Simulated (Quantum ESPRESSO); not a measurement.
# AlN(10-10), stepped through the number of layers, part 8 of 10

What law, if any, do the results for AlN(10-10) follow against the number of layers?

Quantum ESPRESSO 7.5; plane-wave DFT, PBE, GBRV ultrasoft pseudopotentials.

So far. Step 13 (Relaxing the ions, 3 layers): The relaxation lowers the energy by 90 meV an atom. Step 17 (Relaxation with pw.x, 6 layers): The relaxation lowers the energy by 44 meV an atom.

**18. SCF with pw.x, 6 layers**

m4.f0.in

```
&control
  prefix = 'm4.f0'
  outdir = './out'
  pseudo_dir = './pseudo'
  calculation = 'scf'
  tprnfor = .true.
  tefield = .true.
  dipfield = .true.
/
&system
  ibrav = 0
  nat = 24
  ntyp = 2
  ecutwfc = 40
  ecutrho = 200
  occupations = 'fixed'
  edir = 3
  emaxpos = 0.97
  eopreg = 0.04
  eamp = 0.0
  nbnd = 52
/
&electrons
  conv_thr = 1e-09
  mixing_beta = 0.4
  electron_maxstep = 120
  mixing_mode = 'plain'
/
ATOMIC_SPECIES
  Al  26.9815  al_pbe_v1.uspp.F.UPF
  N   14.0070  n_pbe_v1.2.uspp.F.UPF
CELL_PARAMETERS angstrom
  3.13182983500000 0.00000000000000 0.00000000000000
  0.00000000000000 5.02319053700000 0.00000000000000
  0.00000000000000 0.00000000000000 30.47418241171616
ATOMIC_POSITIONS crystal
  Al  0.500000000000 0.525992384500 0.271273585500
  N   0.500000000000 0.876675416900 0.264181056400
  Al  0.000000000000 -0.006576850000 0.289588136300
  N   0.000000000000 0.374894836600 0.292015160700
  Al  0.000000000000 0.502304729300 0.352963528700
  N   0.000000000000 0.881086833800 0.351768839700
  Al  0.500000000000 -0.002731767100 0.380857202000
  N   0.500000000000 0.380015178900 0.381350454800
  Al  0.500000000000 0.499890464600 0.440906384800
  N   0.500000000000 0.880769505600 0.440675265700
  Al  0.000000000000 -0.000928214300 0.470210457200
  N   0.000000000000 0.380607481100 0.470329801600
  Al  0.000000000000 0.499071785700 0.529789542800
  N   0.000000000000 0.880607481100 0.529670198400
  Al  0.500000000000 -0.000109535400 0.559093615200
  N   0.500000000000 0.380769505600 0.559324734300
  Al  0.500000000000 0.497268232900 0.619142798000
  N   0.500000000000 0.880015178900 0.618649545200
  Al  0.000000000000 0.002304729300 0.647036471300
  N   0.000000000000 0.381086833800 0.648231160300
  Al  0.000000000000 0.493423150000 0.710411863700
  N   0.000000000000 0.874894836600 0.707984839300
  Al  0.500000000000 0.025992384500 0.728726414500
  N   0.500000000000 0.376675416900 0.735818943600
K_POINTS automatic
  6 4 1 0 0 0
```

Started as:

```bash
$ OMP_NUM_THREADS=1 mpirun -n 4 pw.x -nk 2 -in m4.f0.in > m4.f0.out
```

Log:

```text
[banner, memory and clock lines left out]
Program PWSCF v.7.5 starts
[...]
number of electrons       =        96.00
     number of Kohn-Sham states=           52
     kinetic-energy cutoff     =      40.0000  Ry
     charge density cutoff     =     200.0000  Ry
[...]
number of k points=    14
[...]
Dense  grid:   154631 G-vectors     FFT dimensions: (  27,  45, 270)
[...]
negative rho (up, down):  3.280E-04 0.000E+00
[...]
Starting wfcs are   96 randomized atomic wfcs
[...]
negative rho (up, down):  3.513E-04 0.000E+00
[...]
estimated scf accuracy    <       8.02067649 Ry
[...]
negative rho (up, down):  5.401E-04 0.000E+00
[...]
estimated scf accuracy    <       0.25914500 Ry
[...]
negative rho (up, down):  7.292E-04 0.000E+00
[...]
estimated scf accuracy    <       0.09024913 Ry
[...]
negative rho (up, down):  8.465E-04 0.000E+00
[...]
estimated scf accuracy    <       0.01392136 Ry
[...]
negative rho (up, down):  8.797E-04 0.000E+00
[...]
estimated scf accuracy    <       0.00235019 Ry
[...]
negative rho (up, down):  9.023E-04 0.000E+00
[...]
estimated scf accuracy    <       0.00011551 Ry
[...]
negative rho (up, down):  9.176E-04 0.000E+00
[...]
estimated scf accuracy    <       0.00009210 Ry
[...]
negative rho (up, down):  9.268E-04 0.000E+00
[...]
estimated scf accuracy    <       0.00000466 Ry
[...]
negative rho (up, down):  9.324E-04 0.000E+00
[...]
estimated scf accuracy    <       0.00000818 Ry
[...]
negative rho (up, down):  9.358E-04 0.000E+00
[...]
estimated scf accuracy    <       0.00000012 Ry
[...]
negative rho (up, down):  9.379E-04 0.000E+00
[...]
estimated scf accuracy    <       0.00000013 Ry
[...]
negative rho (up, down):  9.391E-04 0.000E+00
[...]
estimated scf accuracy    <          9.5E-09 Ry
[...]
negative rho (up, down):  9.399E-04 0.000E+00
[...]
estimated scf accuracy    <          1.0E-09 Ry
[...]
negative rho (up, down):  9.404E-04 0.000E+00
[...]
Total length         55.2843 bohr
[...]
estimated scf accuracy    <          1.2E-09 Ry
[...]
negative rho (up, down):  9.410E-04 0.000E+00
[...]
Computed dipole along edir(3) :
        Dipole                0.0000 Ry au,          0.0000 Debye
        Dipole field          0.0000 Ry au,
        Potential amp.       -0.0000 Ry
        Total length         55.2843 bohr
[...]
highest occupied, lowest unoccupied level (ev):     1.2280    3.9487
!    total energy              =    -324.30279059 Ry
     estimated scf accuracy    <          3.1E-10 Ry
[...]
one-electron contribution =   -4417.64147092 Ry
     hartree contribution      =    2248.91259353 Ry
     xc contribution           =    -118.33129759 Ry
     ewald contribution        =    1962.75738440 Ry
     electric field correction =       0.00000000 Ry
     convergence has been achieved in  15 iterations
     negative rho (up, down):  9.410E-04 0.000E+00
[...]
Total force =     0.000354     Total SCF correction =     0.000010
[...]
```

Wall time 1.8 min (4 MPI ranks of Arm Neoverse V1, shared host); peak memory 0.72 GiB.

Read from the output:

| Item | Value |
| --- | --- |
| free energy | -4412.3642 eV |
| dipole along the normal | 0 e·Å |
| conduction bottom, on the run's zero | 3.949 eV |
| gap by band count | 2.721 eV |

**19. Self-consistent run, 6 layers: field 0.1 V/Å**

m4.f1.in is the input of step 18 with these lines changed:

```diff
@@ -1,3 +1,3 @@
 &control
-  prefix = 'm4.f0'
+  prefix = 'm4.f1'
   outdir = './out'
@@ -19,3 +19,3 @@
   eopreg = 0.04
-  eamp = 0.0
+  eamp = 0.00194469
   nbnd = 52
@@ -27,2 +27,3 @@
   mixing_mode = 'plain'
+  startingpot = 'file'
 /
```

Started as:

```bash
$ cp -r out/m4.f0.save out/m4.f1.save
$ OMP_NUM_THREADS=1 mpirun -n 4 pw.x -nk 2 -in m4.f1.in > m4.f1.out
```

Log:

```text
[banner, memory and clock lines left out]
Program PWSCF v.7.5 starts
[...]
number of electrons       =        96.00
     number of Kohn-Sham states=           52
     kinetic-energy cutoff     =      40.0000  Ry
     charge density cutoff     =     200.0000  Ry
[...]
number of k points=    14
[...]
Dense  grid:   154631 G-vectors     FFT dimensions: (  27,  45, 270)
[...]
The initial density is read from file :
[...]
negative rho (up, down):  9.410E-04 0.000E+00
[...]
Starting wfcs are   96 randomized atomic wfcs
[...]
negative rho (up, down):  9.395E-04 0.000E+00
[...]
estimated scf accuracy    <       0.00769999 Ry
[...]
negative rho (up, down):  9.397E-04 0.000E+00
[...]
estimated scf accuracy    <       0.00584741 Ry
[...]
negative rho (up, down):  9.402E-04 0.000E+00
[...]
estimated scf accuracy    <       0.00003398 Ry
[...]
negative rho (up, down):  9.402E-04 0.000E+00
[...]
estimated scf accuracy    <       0.00001255 Ry
[...]
negative rho (up, down):  9.404E-04 0.000E+00
[...]
estimated scf accuracy    <       0.00000200 Ry
[...]
negative rho (up, down):  9.404E-04 0.000E+00
[...]
estimated scf accuracy    <       0.00000169 Ry
[...]
negative rho (up, down):  9.405E-04 0.000E+00
[...]
estimated scf accuracy    <       0.00000008 Ry
[...]
negative rho (up, down):  9.405E-04 0.000E+00
[...]
estimated scf accuracy    <       0.00000007 Ry
[...]
negative rho (up, down):  9.405E-04 0.000E+00
[...]
estimated scf accuracy    <          7.2E-09 Ry
[...]
negative rho (up, down):  9.405E-04 0.000E+00
[...]
estimated scf accuracy    <          1.3E-09 Ry
[...]
negative rho (up, down):  9.405E-04 0.000E+00
[...]
Computed dipole along edir(3) :
        Dipole                0.2231 Ry au,          0.5670 Debye
        Dipole field          0.0009 Ry au,
        E field amplitude [Ha a.u.]:  1.9447E-03
        Potential amp.        0.1192 Ry
        Total length         55.2843 bohr
[...]
highest occupied, lowest unoccupied level (ev):     1.3909    3.8439
!    total energy              =    -324.30322472 Ry
     estimated scf accuracy    <          4.1E-10 Ry
[...]
one-electron contribution =   -4417.63818911 Ry
     hartree contribution      =    2248.90949700 Ry
     xc contribution           =    -118.33124267 Ry
     ewald contribution        =    1962.75738440 Ry
     electric field correction =      -0.00067434 Ry
     convergence has been achieved in  11 iterations
     negative rho (up, down):  9.405E-04 0.000E+00
[...]
Total force =     0.009766     Total SCF correction =     0.000062
[...]
```

It took 87 s on 4 MPI ranks; peak memory 0.73 GiB; 5.8 min of CPU time.

Read from the output:

| Property | Result |
| --- | --- |
| free energy | -4412.3702 eV |
| dipole along the normal | 0.1180 e·Å |
| valence top, on the run's zero | 1.391 eV |
| conduction bottom, on the run's zero | 3.844 eV |
| gap by band count | 2.453 eV |

**20. Relaxation with pw.x, 6 layers: field 0.1 V/Å**

m4.r1.in is the input of step 19 with these lines changed:

```diff
@@ -1,9 +1,11 @@
 &control
-  prefix = 'm4.f1'
+  prefix = 'm4.r1'
   outdir = './out'
   pseudo_dir = './pseudo'
-  calculation = 'scf'
-  tprnfor = .true.
+  nstep = 90
+  forc_conv_thr = 6e-05
+  calculation = 'relax'
   tefield = .true.
   dipfield = .true.
+  etot_conv_thr = 1e-07
 /
@@ -20,10 +22,9 @@
   eamp = 0.00194469
-  nbnd = 52
 /
 &electrons
-  conv_thr = 1e-09
+  conv_thr = 1e-10
   mixing_beta = 0.4
   electron_maxstep = 120
-  mixing_mode = 'plain'
-  startingpot = 'file'
+/
+&ions
 /
```

Started as:

```bash
$ OMP_NUM_THREADS=1 mpirun -n 4 pw.x -nk 2 -in m4.r1.in > m4.r1.out
```

Log:

```text
[banner, memory and clock lines left out]
Program PWSCF v.7.5 starts
[...]
number of electrons       =        96.00
     number of Kohn-Sham states=           48
     kinetic-energy cutoff     =      40.0000  Ry
     charge density cutoff     =     200.0000  Ry
[...]
number of k points=    14
[...]
Dense  grid:   154631 G-vectors     FFT dimensions: (  27,  45, 270)
[...]
negative rho (up, down):  3.280E-04 0.000E+00
[...]
Starting wfcs are   96 randomized atomic wfcs
[...]
negative rho (up, down):  3.504E-04 0.000E+00
[...]
estimated scf accuracy    <       8.05046489 Ry
[...]
negative rho (up, down):  5.430E-04 0.000E+00
[...]
estimated scf accuracy    <       0.25415198 Ry
[...]
negative rho (up, down):  6.981E-04 0.000E+00
[...]
estimated scf accuracy    <       0.10170054 Ry
[...]
negative rho (up, down):  8.061E-04 0.000E+00
[...]
estimated scf accuracy    <       0.03016845 Ry
[...]
negative rho (up, down):  8.825E-04 0.000E+00
[...]
estimated scf accuracy    <       0.01136751 Ry
[...]
negative rho (up, down):  9.011E-04 0.000E+00
[...]
estimated scf accuracy    <       0.00192373 Ry
[...]
negative rho (up, down):  9.141E-04 0.000E+00
[...]
estimated scf accuracy    <       0.00011412 Ry
[...]
negative rho (up, down):  9.254E-04 0.000E+00
[...]
estimated scf accuracy    <       0.00000831 Ry
[...]
negative rho (up, down):  9.317E-04 0.000E+00
[...]
estimated scf accuracy    <       0.00000199 Ry
[...]
negative rho (up, down):  9.351E-04 0.000E+00
[...]
estimated scf accuracy    <       0.00000043 Ry
[...]
negative rho (up, down):  9.374E-04 0.000E+00
[...]
estimated scf accuracy    <       0.00000044 Ry
[...]
negative rho (up, down):  9.387E-04 0.000E+00
[...]
estimated scf accuracy    <       0.00000005 Ry
[...]
negative rho (up, down):  9.394E-04 0.000E+00
[...]
estimated scf accuracy    <          3.4E-09 Ry
[...]
negative rho (up, down):  9.398E-04 0.000E+00
[...]
estimated scf accuracy    <          3.0E-10 Ry
[...]
negative rho (up, down):  9.405E-04 0.000E+00
[...]
highest occupied level (ev):     1.3910
!    total energy              =    -324.30322472 Ry
     estimated scf accuracy    <          7.6E-11 Ry
[...]
one-electron contribution =   -4417.63844323 Ry
     hartree contribution      =    2248.90975759 Ry
     xc contribution           =    -118.33124872 Ry
     ewald contribution        =    1962.75738440 Ry
     electric field correction =      -0.00067476 Ry
     convergence has been achieved in  15 iterations
     negative rho (up, down):  9.405E-04 0.000E+00
[...]
Total force =     0.009776     Total SCF correction =     0.000023
[...]
negative rho (up, down):  9.403E-04 0.000E+00
[...]
negative rho (up, down):  9.404E-04 0.000E+00
[...]
estimated scf accuracy    <       0.00009856 Ry
[...]
negative rho (up, down):  9.404E-04 0.000E+00
[...]
estimated scf accuracy    <       0.00005132 Ry
[...]
negative rho (up, down):  9.405E-04 0.000E+00
[...]
estimated scf accuracy    <       0.00000150 Ry
[...]
negative rho (up, down):  9.405E-04 0.000E+00
[...]
estimated scf accuracy    <       0.00000167 Ry
[...]
negative rho (up, down):  9.405E-04 0.000E+00
[...]
estimated scf accuracy    <       0.00000002 Ry
[...]
negative rho (up, down):  9.406E-04 0.000E+00
[...]
estimated scf accuracy    <          9.1E-09 Ry
[...]
negative rho (up, down):  9.406E-04 0.000E+00
[...]
estimated scf accuracy    <          9.3E-09 Ry
[...]
negative rho (up, down):  9.406E-04 0.000E+00
[...]
estimated scf accuracy    <          1.8E-09 Ry
[...]
negative rho (up, down):  9.406E-04 0.000E+00
[...]
estimated scf accuracy    <          3.4E-10 Ry
[...]
negative rho (up, down):  9.406E-04 0.000E+00
[...]
highest occupied level (ev):     1.3209
!    total energy              =    -324.30327464 Ry
     estimated scf accuracy    <          8.2E-11 Ry
[...]
one-electron contribution =   -4417.64429489 Ry
     hartree contribution      =    2248.91310539 Ry
     xc contribution           =    -118.33130215 Ry
     ewald contribution        =    1962.75994208 Ry
     electric field correction =      -0.00072507 Ry
     convergence has been achieved in  10 iterations
     negative rho (up, down):  9.406E-04 0.000E+00
[...]
Total force =     0.001864     Total SCF correction =     0.000029
[...]
negative rho (up, down):  9.405E-04 0.000E+00
[...]
negative rho (up, down):  9.405E-04 0.000E+00
[...]
estimated scf accuracy    <       0.00000151 Ry
[...]
negative rho (up, down):  9.405E-04 0.000E+00
[...]
estimated scf accuracy    <       0.00000055 Ry
[...]
negative rho (up, down):  9.406E-04 0.000E+00
[...]
estimated scf accuracy    <       0.00000003 Ry
[...]
negative rho (up, down):  9.406E-04 0.000E+00
[...]
estimated scf accuracy    <          7.5E-09 Ry
[...]
negative rho (up, down):  9.406E-04 0.000E+00
[...]
estimated scf accuracy    <          8.8E-10 Ry
[...]
negative rho (up, down):  9.406E-04 0.000E+00
[...]
estimated scf accuracy    <          2.6E-10 Ry
[...]
negative rho (up, down):  9.406E-04 0.000E+00
[...]
estimated scf accuracy    <          3.6E-11 Ry
[...]
negative rho (up, down):  9.406E-04 0.000E+00
[...]
highest occupied level (ev):     1.3179
!    total energy              =    -324.30327758 Ry
     estimated scf accuracy    <          4.1E-12 Ry
[...]
one-electron contribution =   -4417.64728112 Ry
     hartree contribution      =    2248.91455949 Ry
     xc contribution           =    -118.33129328 Ry
     ewald contribution        =    1962.76146660 Ry
     electric field correction =      -0.00072927 Ry
     convergence has been achieved in   8 iterations
     negative rho (up, down):  9.406E-04 0.000E+00
[...]
Total force =     0.001233     Total SCF correction =     0.000005
[...]
negative rho (up, down):  9.405E-04 0.000E+00
[...]
negative rho (up, down):  9.405E-04 0.000E+00
[...]
estimated scf accuracy    <       0.00000077 Ry
[...]
negative rho (up, down):  9.406E-04 0.000E+00
[...]
estimated scf accuracy    <       0.00000019 Ry
[...]
negative rho (up, down):  9.406E-04 0.000E+00
[...]
estimated scf accuracy    <       0.00000002 Ry
[...]
negative rho (up, down):  9.406E-04 0.000E+00
[...]
estimated scf accuracy    <          4.0E-09 Ry
[...]
negative rho (up, down):  9.406E-04 0.000E+00
[...]
estimated scf accuracy    <          7.8E-10 Ry
[...]
negative rho (up, down):  9.406E-04 0.000E+00
[...]
estimated scf accuracy    <          1.8E-10 Ry
[...]
negative rho (up, down):  9.406E-04 0.000E+00
[...]
estimated scf accuracy    <          1.7E-11 Ry
[...]
negative rho (up, down):  9.406E-04 0.000E+00
[...]
highest occupied level (ev):     1.3174
!    total energy              =    -324.30327961 Ry
     estimated scf accuracy    <          2.8E-12 Ry
[...]
one-electron contribution =   -4417.65209878 Ry
     hartree contribution      =    2248.91690701 Ry
     xc contribution           =    -118.33127533 Ry
     ewald contribution        =    1962.76391919 Ry
     electric field correction =      -0.00073171 Ry
     convergence has been achieved in   8 iterations
     negative rho (up, down):  9.406E-04 0.000E+00
[...]
Total force =     0.000928     Total SCF correction =     0.000004
[...]
negative rho (up, down):  9.405E-04 0.000E+00
[...]
negative rho (up, down):  9.405E-04 0.000E+00
[...]
estimated scf accuracy    <       0.00000116 Ry
[...]
negative rho (up, down):  9.406E-04 0.000E+00
[...]
estimated scf accuracy    <       0.00000020 Ry
[...]
negative rho (up, down):  9.406E-04 0.000E+00
[...]
estimated scf accuracy    <       0.00000003 Ry
[...]
negative rho (up, down):  9.406E-04 0.000E+00
[...]
estimated scf accuracy    <          5.4E-09 Ry
[...]
negative rho (up, down):  9.406E-04 0.000E+00
[...]
estimated scf accuracy    <          1.3E-09 Ry
[...]
negative rho (up, down):  9.406E-04 0.000E+00
[...]
estimated scf accuracy    <          2.2E-10 Ry
[...]
negative rho (up, down):  9.406E-04 0.000E+00
[...]
estimated scf accuracy    <          1.8E-11 Ry
[...]
negative rho (up, down):  9.406E-04 0.000E+00
[...]
highest occupied level (ev):     1.3180
!    total energy              =    -324.30328142 Ry
     estimated scf accuracy    <          3.9E-12 Ry
[...]
one-electron contribution =   -4417.66235196 Ry
     hartree contribution      =    2248.92191660 Ry
     xc contribution           =    -118.33124432 Ry
     ewald contribution        =    1962.76913257 Ry
     electric field correction =      -0.00073432 Ry
     convergence has been achieved in   8 iterations
     negative rho (up, down):  9.406E-04 0.000E+00
[...]
highest occupied level (ev):     1.3190
!    total energy              =    -324.30328234 Ry
     estimated scf accuracy    <          1.2E-12 Ry
[...]
one-electron contribution =   -4417.67449530 Ry
     hartree contribution      =    2248.92791951 Ry
     xc contribution           =    -118.33122429 Ry
     ewald contribution        =    1962.77525328 Ry
     electric field correction =      -0.00073554 Ry
     convergence has been achieved in   8 iterations
     negative rho (up, down):  9.406E-04 0.000E+00
[...]
Total force =     0.000718     Total SCF correction =     0.000001
[...]
negative rho (up, down):  9.406E-04 0.000E+00
[...]
negative rho (up, down):  9.406E-04 0.000E+00
[...]
estimated scf accuracy    <       0.00000053 Ry
[...]
negative rho (up, down):  9.406E-04 0.000E+00
[...]
estimated scf accuracy    <       0.00000008 Ry
[...]
negative rho (up, down):  9.406E-04 0.000E+00
[...]
estimated scf accuracy    <       0.00000001 Ry
[...]
negative rho (up, down):  9.406E-04 0.000E+00
[...]
estimated scf accuracy    <          2.3E-09 Ry
[...]
negative rho (up, down):  9.406E-04 0.000E+00
[...]
estimated scf accuracy    <          5.1E-10 Ry
[...]
negative rho (up, down):  9.406E-04 0.000E+00
[...]
estimated scf accuracy    <          4.5E-11 Ry
[...]
negative rho (up, down):  9.406E-04 0.000E+00
[...]
estimated scf accuracy    <          6.5E-12 Ry
[...]
negative rho (up, down):  9.406E-04 0.000E+00
[...]
Computed dipole along edir(3) :
        Dipole                0.2533 Ry au,          0.6439 Debye
        Dipole field          0.0010 Ry au,
        E field amplitude [Ha a.u.]:  1.9447E-03
        Potential amp.        0.1062 Ry
        Total length         55.2843 bohr
[...]
```

The job ended after 10 min (4 MPI ranks; peak memory 0.7 GiB).

No atom moved by 0.005 Å in the relaxation.

This step gave:

- free energy: -4412.3710 eV
- dipole along the normal: 0.1341 e·Å
- valence top, on the run's zero: 1.319 eV

[end of part 8 of 10]

[Logs are printed without paths, hosts, clocks, repeated set-up lines and the standing remarks that a program may print on its own settings, such as how far it seeks lower states.]

[Hosts, paths, dates, database ids (printed as entryN), source tags and the programs' standing remarks are cut or masked in the printed files.]

[Maps of the electrostatic potential energy from the unnamed code leave out the sawtooth potential of an applied field or a dipole correction, so their vacuum need not be flat; planar profiles and work functions include it.]
